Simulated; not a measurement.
# LaAs (rocksalt): zero-pressure volume and bulk modulus with revPBE

The task here is to estimate one member of a computed series from the others.

Computed with an electronic-structure code (DFT revPBE, scalar-relativistic, plane waves, PAW, unless a step's input says otherwise).

1 further run of the same task is left out (set aside as unsound or not needed).

## The structure to begin with

The structure is cubic, space group Fm-3m (No. 225). The conventional cell has a = 6.125 Å, b = 6.125 Å, c = 6.125 Å, α = 90.00°, β = 90.00°, γ = 90.00°. La (site symmetry m-3m) is surrounded by 6 As at 3.06 Å. Around As (site symmetry m-3m) lie 6 La at 3.06 Å.

Structure file:

```xyz
2
Lattice="0.0000 3.0625 3.0625 3.0625 0.0000 3.0625 3.0625 3.0625 0.0000" Properties=species:S:1:pos:R:3 pbc="T T T"
La    3.0625    3.0625    3.0625
As    0.0000    0.0000    0.0000
```

At PBE, an earlier run found 2.44 GPa for this cell of 28.723 Å³/atom (6×6×6 mesh), a metal on this mesh.

Set-up of the first run:

Input file input.yaml:

```yaml
crystal:
  lattice:
    - [0.0, 3.0624999861, 3.0624999861]
    - [3.0624999861, 0.0, 3.0624999861]
    - [3.0624999861, 3.0624999861, 0.0]
  atoms:
    - { symbol: La, position: [0.5, 0.5, 0.5] }
    - { symbol: As, position: [0.0, 0.0, 0.0] }
basis:
  ecutwfc: 420
  ecutrho_ratio: 4
kpoints:
  mp_grid: { grid: [6, 6, 6] }
hamiltonian:
  xc: revpbe
scf:
  occupations: { method: gaussian, width: 0.05 }
output:
  forces: true
  stress: true
  eigenvalues: true
```

Command:

```bash
$ dft run input.yaml --threads 4 --pin off --max-ram 6144MiB --backend cpu --events-out ev --progress --plain --runs-dir out
```

Steps of the session up to this table: At the given cell; Stepping to 29.426 Å³/atom; Stepping to 30.283 Å³/atom; Volume × 0.98 of the new zero; Volume × 1.02 of the new zero; Volume × 0.96 of the new zero; Volume × 1.04 of the new zero.

One of the session's tables, all rows but one given; the rest of the session is left out.

It belongs to the step «Energy and pressure against volume». 

| volume (Å³/atom) | energy (meV/atom) | pressure (GPa) |
| --- | --- | --- |
| 29.072 | 9.93 | 2.76 |
| 29.677 | 2.33 | 1.30 |
| 30.283 | 0.00 | -0.01 |
| 30.889 | ? | ? |
| 31.494 | 8.88 | -2.22 |

Q: Estimate the row for volume (Å³/atom) = 30.889 from the others.

Worked estimate for «energy (meV/atom)». A straight line through the neighbours (30.283, 0.00) and (31.494, 8.88) gives 0.00 + (8.88 − 0.00) × (30.889 − 30.283) / (31.494 − 30.283) = 4.44; a parabola fitted to 3 rows on both sides gives 2.19.

The run gave: energy (meV/atom): 2.36; pressure (GPa): -1.18. In «energy (meV/atom)» the line misses by +2.08 and the parabola by -0.17.

Wall times with 2 atoms in the input, where recorded: revPBE single point (7 runs), 0.42 to 1.4 s each; PBE single point, 1.4 s. They ran on 4 threads of Intel Xeon Platinum 8488C (Sapphire Rapids). The times give a sense of scale, and aren't a controlled comparison. The hosts were shared, and the program was a development build.
